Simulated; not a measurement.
CaSnO3, cubic perovskite, relaxed with r2SCAN in a PAW code: the symmetry is Pm-3m (No. 221, cubic); conventional cell a = 4.017 Å, 12.96 Å³ an atom. Around Ca lie 12 O at 2.84 Å; around Sn lie 6 O at 2.01 Å; around O lie 2 Sn at 2.01 Å and 4 Ca at 2.84 Å. The primitive cell holds 5 atoms in 64.81 Å³. These are computed values for a spin-unpolarised cell that may be hypothetical; none is a measurement.

Computed values: HSE06 (4×4×4) gives a least gap of 3.54 eV and a least direct gap of 4.56 eV. In PBE's bands the lowest conduction level rises by 0.101 eV from Γ to the point 0.0782 1/Å along Γ–X; the direct gap at Γ is 2.85 eV. r2SCAN's ε∞ is 3.79.

Problem. What is the density?

Solution. The cell holds 1 Ca, 1 Sn, 3 O: M = 1×40.078 + 1×118.710 + 3×15.999 = 206.79 u in V = 64.81 Å³. ρ = 1.66054 × M/V = 1.66054 × 206.79/64.81 = 5.298 g/cm³, for the static r2SCAN lattice.

Problem. At what wavelength does absorption set in by HSE06, excitons left aside?

Solution. λ = 1239.84 eV nm/E: 350 nm for the least gap, where it needs phonons and is weak, and 272 nm for direct transitions. That lies in the ultraviolet, so by this gap the crystal is transparent to visible light.

Problem. Estimate the electron mass at Γ from the rise of PBE's conduction level.

Solution. A parabola gives m*/mₑ = (ħ²/2mₑ) k²/ΔE = 3.810 × 0.0782²/0.101 = 0.231. The band flattens away from Γ; with E(1 + E/E_g) = ħ²k²/2m* the mass at the edge is 0.231/(1 + 0.101/2.85) = 0.223 (1/E_g is only a rough value for the bending). It is PBE's mass, and a gap that is too small makes it too light.

Problem. What refractive index and reflectivity at normal incidence follow, below the gap and above the phonons?

Solution. n = √3.79 = 1.947; R = ((n − 1)/(n + 1))² = (0.947/2.947)² = 10.3 % a face.

Spin-orbit coupling is left out, which matters wherever the heavy atoms make up the band edges.

The meshes of the hybrids are coarse, so their gaps aren't converged to the digits shown.

Run times: 6 timed runs behind this (inputs of 5 atoms) took 1.1 to 45 s of wall time each (median 5.1 s), on 2 threads of AMD EPYC 7R13 (Zen 3), plus one NVIDIA H100 GPU for one of the runs. Among them: PBE band structure, 1.6 s on 2 threads; PBE relaxation, 4.2 s on 2 threads; r2SCAN relaxation, 6 s on 2 threads; HSE06 single point, 45 s on one NVIDIA H100 GPU, with 2 threads. The times give a sense of scale, and aren't a controlled comparison. The hosts were shared, so the times are rough. The program was a development build.
